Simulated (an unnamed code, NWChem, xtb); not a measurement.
Computed against measured: dipole moment

8 molecules with two or more fluorines; the dipole moment in D, computed less measured. Shapes, held fixed at every level: PBE0-D4/def2-TZVP. No vibrational averaging. Dipoles are compared by magnitude; molecules under 1 D, whose direction can flip, are left out. Programs: unnamed code, NWChem 7.3.0, xtb 6.7.1. Measured values: NIST CCCBDB.

Levels: A = GFN1-xTB; B = r2SCAN-D4/def2-TZVPP; C = B3LYP/6-31G* (spherical functions); D = B3LYP-D4/def2-TZVPP; E = wB97M-V/def2-TZVPP.

```json
{"molecule": "CH2F2 (difluoromethane)", "measured": "1.97", "A": "+0.44", "B": "-0.17", "C": "-0.28", "D": "-0.10", "E": "-0.11"}
{"molecule": "CHBrF2 (SMILES FC(F)Br)", "measured": "1.50", "A": "+0.36", "B": "-0.14", "C": "-0.11", "D": "-0.13", "E": "-0.13"}
{"molecule": "CHF3 (trifluoromethane)", "measured": "1.65", "A": "+0.43", "B": "-0.15", "C": "-0.26", "D": "-0.08", "E": "-0.09"}
{"molecule": "SO2F2 (sulfuryl fluoride)", "measured": "1.12", "A": "+0.18", "B": "+0.02", "C": "+0.06", "D": "+0.01", "E": "+0.04"}
{"molecule": "C2F3N (cyanotrifluoromethane)", "measured": "1.33", "A": "-0.76", "B": "+0.16", "C": "+0.14", "D": "+0.07", "E": "+0.07"}
{"molecule": "C2H2F2 (vinylidene fluoride)", "measured": "1.38", "A": "+0.25", "B": "-0.34", "C": "-0.43", "D": "-0.21", "E": "-0.24"}
{"molecule": "C2H3F3 (1,1,1-trifluoroethane)", "measured": "2.32", "A": "+0.46", "B": "-0.09", "C": "-0.31", "D": "-0.03", "E": "-0.04"}
{"molecule": "C2H4F2 (1,1-difluoroethane)", "measured": "2.27", "A": "+0.47", "B": "-0.13", "C": "-0.33", "D": "-0.07", "E": "-0.08"}
```

Question: Sum up the errors.

Answer: 
```tsv
level	kind	mean error	mean absolute error	worst case
GFN1-xTB	semi-empirical	+0.229	0.419	C2F3N
r2SCAN-D4/def2-TZVPP	meta-GGA	-0.105	0.150	C2H2F2
B3LYP/6-31G* (spherical functions)	global hybrid	-0.190	0.240	C2H2F2
B3LYP-D4/def2-TZVPP	global hybrid	-0.068	0.087	C2H2F2
wB97M-V/def2-TZVPP	range-separated hybrid	-0.072	0.100	C2H2F2
```

On this set B3LYP-D4/def2-TZVPP has the smallest mean absolute error and GFN1-xTB the largest. GFN1-xTB is too high in 7 of 8; r2SCAN-D4/def2-TZVPP is too low in 6 of 8; B3LYP/6-31G* (spherical functions) is too low in 6 of 8; B3LYP-D4/def2-TZVPP is too low in 6 of 8; wB97M-V/def2-TZVPP is too low in 6 of 8. The tabulated value of C2F3N is in doubt (older tables, estimates, or at odds with other calculations) and kept here. Over the 7 molecules whose values aren't doubted the mean absolute errors are A 0.370; B 0.149; C 0.254; D 0.090; E 0.104. The smallest two are near a tie. Relativity is left out for Br. The set is small.

Wall-clock times: B3LYP-D4/def2-TZVPP single point in the unnamed code (8 runs, 5 to 8 atoms), 0.65 to 3.7 s each on 2 to 4 threads; r2SCAN-D4/def2-TZVPP single point in the unnamed code (8 runs, 5 to 8 atoms), 0.9 to 4.2 s each on 2 to 4 threads; wB97M-V/def2-TZVPP single point in the unnamed code (8 runs, 5 to 8 atoms), 1.6 to 9 s each on 2 to 4 threads; PBE0-D4/def2-TZVP vibrational analysis in the unnamed code (8 runs, 5 to 8 atoms), 7 to 87 s each on 2 to 4 threads. They ran on various AMD EPYC, Arm Neoverse and Intel Xeon processors (where recorded). Each time covers all that its run computed. Some hosts were shared, so the times are rough. The unnamed code was a development build.
